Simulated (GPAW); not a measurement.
GaF:

```
CELL_PARAMETERS angstrom
2.88766 0.00000 0.00000
0.00000 2.88766 0.00000
0.00000 0.00000 3.91613
ATOMIC_POSITIONS crystal
Ga 0.00000 0.00000 0.00000
F 0.50000 0.50000 0.50000
```

The cell was built by a generator and needn't be a form met in nature.

* Program: GPAW 26.7.0
* Task: relaxation of cell and atoms
* Functional: RPBE
* Dispersion: D4
* Potentials or basis: the program's PAW data sets (release 1.2.1) made for this functional
* Cutoff: 800 eV
* Basis: pw
* k mesh: 9 × 9 × 7
* Occupations: fermi-dirac, width 0.05 eV
* Spin: no spin polarisation

At the start: pressure -6.9 GPa; volume 16.33 Å³/atom.

Question: Where does the relaxation end?

Answer: Over 10 steps the energy falls by 149.4 meV/atom and the volume is 14.89 Å³/atom (-8.8 %); space group Pm-3m (No. 221, to 0.05 Å).

Step by step:
```tsv
step	energy change (eV)	largest force (eV/Å)	pressure (GPa)	volume (Å³)
1	0.0000	0.0000	-6.93	32.65
2	-0.0424	0.0000	-6.35	32.16
3	-0.2202	0.0000	0.66	28.64
4	-0.2254	0.0000	2.41	28.05
5	-0.2303	0.0000	2.83	27.96
6	-0.2554	0.0000	3.30	28.11
7	-0.2863	0.0000	2.08	28.89
8	-0.2967	0.0000	0.37	29.67
9	-0.2975	0.0000	0.47	29.64
10	-0.2989	0.0000	0.20	29.78
```

Final structure:
```cif
data_structure
_symmetry_space_group_name_H-M 'P 1'
_symmetry_Int_Tables_number 1
_cell_length_a 3.1039
_cell_length_b 3.1039
_cell_length_c 3.0913
_cell_angle_alpha 90.000
_cell_angle_beta 90.000
_cell_angle_gamma 90.000
_cell_volume 29.78
loop_
_atom_site_label
_atom_site_type_symbol
_atom_site_fract_x
_atom_site_fract_y
_atom_site_fract_z
_atom_site_occupancy
Ga1 Ga 0.00000 0.00000 0.00000 1
F1 F 0.50000 0.50000 0.50000 1
```

Caveat: the data sets keep Ga 3d, Li 1s and Be 1s frozen, and some such compounds lay over 1.5 % in volume off other programs; the real-space grid changes only in steps as the cell moves.

Time and hardware: the RPBE+D4 cell relaxation behind this (2 atoms in its input) took 3.1 min on one thread of Arm Neoverse V1. The host was shared, so the time is rough.
